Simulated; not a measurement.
Theory: DFT PBE, scalar-relativistic, plane waves, PAW. All cells share a 420 eV cutoff and Γ-centred k meshes spaced about 0.3 Å⁻¹ or finer (0.25 for metals, 2π included). These runs have no spin polarisation.

All energies are static (0 K, no zero-point motion).

Compare these two cells of Sc₃Ti₄O, each relaxed at this level.

A.

Space group P-3m1 (No. 164). a = 3.055 Å, b = 3.055 Å, c = 17.640 Å, α = 90.00°, β = 90.00°, γ = 120.00°
```tsv
atom	site	symmetry	x	y	z
Sc	2d	3m.	0.6667	0.3333	0.6580
Sc	1b	-3m.	0.0000	0.0000	0.5000
Ti	2d	3m.	0.6667	0.3333	0.9294
Ti	2d	3m.	0.3333	0.6667	0.8015
O	1a	-3m.	0.0000	0.0000	0.0000
```

B.

Space group P3m1 (No. 156). a = 3.081 Å, b = 3.081 Å, c = 17.140 Å, α = 90.00°, β = 90.00°, γ = 120.00°
```csv
atom,site,symmetry,x,y,z
Sc,1b,3m.,0.3333,0.6667,0.9886
Sc,1c,3m.,0.6667,0.3333,0.1430
Sc,1b,3m.,0.3333,0.6667,0.3036
Ti,1c,3m.,0.6667,0.3333,0.7087
Ti,1a,3m.,0.0000,0.0000,0.8397
Ti,1b,3m.,0.3333,0.6667,0.5761
Ti,1c,3m.,0.6667,0.3333,0.4455
O,1a,3m.,0.0000,0.0000,0.0662
```

**Question.** Which is lower in energy, and by how much?

**Answer.** B is lower, by 76 meV/atom. A has space group P-3m1 (No. 164), 17.8 Å³/atom and no gap on its mesh; B has space group P3m1 (No. 156), 17.6 Å³/atom and no gap. In A, around Sc on a site of symmetry 3m lie 6 Sc at 3.05 Å, 3 Ti at 3.09 Å and 3 Sc at 3.30 Å; Ti on its first site has 3 O at 2.16 Å, 3 Ti at 2.86 Å and 9 Ti at 3.05 Å; around O lie 6 Ti at 2.16 Å; 2 more sites not described. In B, Sc on its first site is surrounded by 3 O at 2.22 Å, 9 Sc at 3.08–3.19 Å and 3 Ti at 3.11 Å; around Ti on its first site lie 6 Ti at 2.86–2.89 Å and 6 Ti at 3.08 Å; O is surrounded by 6 Sc at 2.21–2.22 Å; 5 more sites not described. Both come from trial cells of a structure search.

Trial moments fell under 0.15 μB along the way in P-3m1 and P3m1; another start might hold them. Cells relaxed within their symmetry can be saddle points.

Cost: 4 of the runs behind this (PBE cell relaxation; inputs of 8 atoms) took 61 s to 2.5 min of wall time each, on one thread of Intel Xeon Platinum 8488C (Sapphire Rapids). Launch command: `dft run input.yaml --threads 1 --pin off --max-ram 2560MiB --backend cpu --events-out ev --progress --plain --runs-dir out`. The hosts were shared, so the times are rough. The program was a development build.
